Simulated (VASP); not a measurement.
**VASP 6.6.1 run: BaF$_{2}$**

INCAR

```
NELM = 120
LCHARG = .FALSE.
NBANDS = 19
LWAVE = .FALSE.
ISYM = -1
NSW = 0
SIGMA = 0.02
EDIFF = 1E-7
ISIF = 2
PREC = Accurate
LASPH = .TRUE.
IBRION = -1
LREAL = .FALSE.
ISMEAR = -1
ENCUT = 520
GGA = PE
```

KPOINTS

```
KPOINTS created by Atomic Simulation Environment
0
Gamma
4 4 4
0 0 0
```

POSCAR

```
Ba F
 1.0000000000000000
    -0.0000000000000000    3.0971637717855955    3.0971637717855955
     3.0971637717855955    0.0000000000000000    3.0971637717855955
     3.0971637717855955    3.0971637717855955   -0.0000000000000000
 Ba  F
   1   2
Cartesian
  0.0000000000000000 -0.0000000000000000  0.0000000000000000
  1.5485818858927978  1.5485818858927978  1.5485818858927978
  4.6457456576783942  4.6457456576783942  4.6457456576783942
```

The recommended PBE PAW datasets give the neutral cell 24 valence electrons.

Command

```
mpirun -np 1 vasp_std
```

OSZICAR

```
N       E                     dE             d eps       ncg     rms          rms(c)
DAV:   1     0.147595699030E+03    0.14760E+03   -0.13079E+04  2432   0.118E+03
DAV:   2    -0.115683068983E+02   -0.15916E+03   -0.15343E+03  3036   0.264E+02
DAV:   3    -0.187661359342E+02   -0.71978E+01   -0.71684E+01  3065   0.568E+01
DAV:   4    -0.188705974293E+02   -0.10446E+00   -0.10436E+00  2946   0.653E+00
DAV:   5    -0.188733459002E+02   -0.27485E-02   -0.27483E-02  2880   0.808E-01    0.858E+00
DAV:   6    -0.170855997907E+02    0.17877E+01   -0.76327E+00  2549   0.212E+01    0.425E+00
DAV:   7    -0.170789518675E+02    0.66479E-02   -0.27456E-01  2705   0.400E+00    0.220E+00
DAV:   8    -0.170966232748E+02   -0.17671E-01   -0.61679E-02  2552   0.263E+00    0.299E-01
DAV:   9    -0.171028712262E+02   -0.62480E-02   -0.10829E-02  2609   0.724E-01    0.138E-01
DAV:  10    -0.171058694282E+02   -0.29982E-02   -0.32750E-03  2473   0.364E-01    0.366E-02
DAV:  11    -0.171058610278E+02    0.84004E-05   -0.17119E-04  2767   0.102E-01    0.200E-02
DAV:  12    -0.171058819276E+02   -0.20900E-04   -0.48577E-05  2516   0.467E-02    0.317E-03
DAV:  13    -0.171058823463E+02   -0.41878E-06   -0.51856E-07  2782   0.569E-03    0.162E-03
DAV:  14    -0.171058829383E+02   -0.59194E-06   -0.28991E-07  2543   0.398E-03    0.464E-04
DAV:  15    -0.171058829640E+02   -0.25752E-07   -0.20432E-08  2080   0.113E-03
   1 F= -.17105883E+02 E0= -.17105883E+02  d E =-.278525E-10
```

From OUTCAR

```
k-points           NKPTS =     64   k-points in BZ     NKDIM =     64   number of bands    NBANDS=     19

   NELECT =      24.0000    total number of electrons

   dimension x,y,z NGX =    36 NGY =   36 NGZ =   36
   dimension x,y,z NGXF=    72 NGYF=   72 NGZF=   72

  energy-cutoff  :      520.00
  volume of cell :       59.42
      direct lattice vectors                 reciprocal lattice vectors
     0.000000000  3.097163772  3.097163772    -0.161438024  0.161438024  0.161438024
     3.097163772  0.000000000  3.097163772     0.161438024 -0.161438024  0.161438024
     3.097163772  3.097163772  0.000000000     0.161438024  0.161438024 -0.161438024

 k-points in reciprocal lattice and weights: KPOINTS created by Atomic Simulation Env
   0.00000000  0.00000000  0.00000000       0.016
   0.25000000  0.00000000  0.00000000       0.016
   0.50000000  0.00000000  0.00000000       0.016
  -0.25000000  0.00000000  0.00000000       0.016
   0.00000000  0.25000000  0.00000000       0.016
   0.25000000  0.25000000  0.00000000       0.016
   0.50000000  0.25000000  0.00000000       0.016
  -0.25000000  0.25000000  0.00000000       0.016
   ...

 E-fermi :  -1.6041

 k-point     1 :       0.0000    0.0000    0.0000
  band No.  band energies     occupation
      1     -25.1528      2.00000
      2     -20.9968      2.00000
      3     -20.9440      2.00000
      4      -9.9850      2.00000
      5      -9.9850      2.00000
      6      -9.9850      2.00000
      7      -3.5627      2.00000
      8      -3.5627      2.00000
      9      -3.5627      2.00000
     10      -2.1379      2.00000
     11      -2.1379      2.00000
     12      -2.1379      2.00000
     13       4.7149      0.00000
     14       7.1300      0.00000
     15       7.1300      0.00000
     16       9.3487      0.00000
     17       9.3487      0.00000
     18       9.3487      0.00000
     19      13.4029      0.00000

 k-point     2 :       0.2500    0.0000    0.0000
  band No.  band energies     occupation
      1     -25.0485      2.00000
      2     -21.0910      2.00000
      3     -21.0313      2.00000
      4     -10.0752      2.00000
      5     -10.0671      2.00000
      6     -10.0671      2.00000
      7      -3.3424      2.00000
      8      -3.3424      2.00000
      9      -2.9968      2.00000
     10      -2.4746      2.00000
     11      -2.2030      2.00000
     12      -2.2030      2.00000
     13       5.8796      0.00000
     14       7.1113      0.00000
     15       7.1113      0.00000
     16       8.7419      0.00000
     17       9.4119      0.00000
     18       9.4119      0.00000
     19      11.7201      0.00000

 k-point     3 :       0.5000    0.0000    0.0000
  band No.  band energies     occupation
      1     -24.9361      2.00000
      2     -21.2405      2.00000
      3     -21.0729      2.00000
      4     -10.1477      2.00000
      5     -10.1450      2.00000
      6     -10.1450      2.00000
      7      -3.1558      2.00000
      8      -3.1558      2.00000
      9      -2.7281      2.00000
     10      -2.4119      2.00000
     11      -2.2266      2.00000
     12      -2.2266      2.00000
     13       7.0575      0.00000
     14       7.1255      0.00000
     15       7.1255      0.00000
     16       7.7389      0.00000
     17       9.5377      0.00000
     18       9.5377      0.00000
     19      11.8662      0.00000

 ...

  Total        0.9419825      0.9419834      0.9419832      0.0000240      0.0000250      0.0000247
  in kB       25.3998357     25.3998604     25.3998547      0.0006478      0.0006740      0.0006657
  external PRESSURE =      25.3998503 kB  Pullay stress =       0.0000000 kB

 POSITION                                       TOTAL-FORCE (eV/Angst)
 -----------------------------------------------------------------------------------
      0.00000      0.00000      0.00000         0.000000     -0.000000      0.000000
      1.54858      1.54858      1.54858        -0.000005     -0.000005     -0.000005
      4.64575      4.64575      4.64575         0.000005      0.000005      0.000005
 -----------------------------------------------------------------------------------
    total drift:                                0.000000     -0.000000      0.000000

  FREE ENERGIE OF THE ION-ELECTRON SYSTEM (eV)
  ---------------------------------------------------
  free  energy   TOTEN  =       -17.1058829640 eV

  energy  without entropy=      -17.1058829640  energy(sigma->0) =      -17.10588296
```

It converged. Results: gap between bands v and c on the k mesh 6.77 eV; least direct gap on the k mesh 6.85 eV; pressure 2.5 GPa. Band v is the last that the valence electrons fill when counted band by band, and c is the next.

On sound settings PBE gives a gap of 6.77 eV on its mesh and a pressure of 2.5 GPa for the intended cell.

The run took about 61 s on one core of a shared host (Intel Xeon Platinum 8488C) and held 0.22 GiB at most.
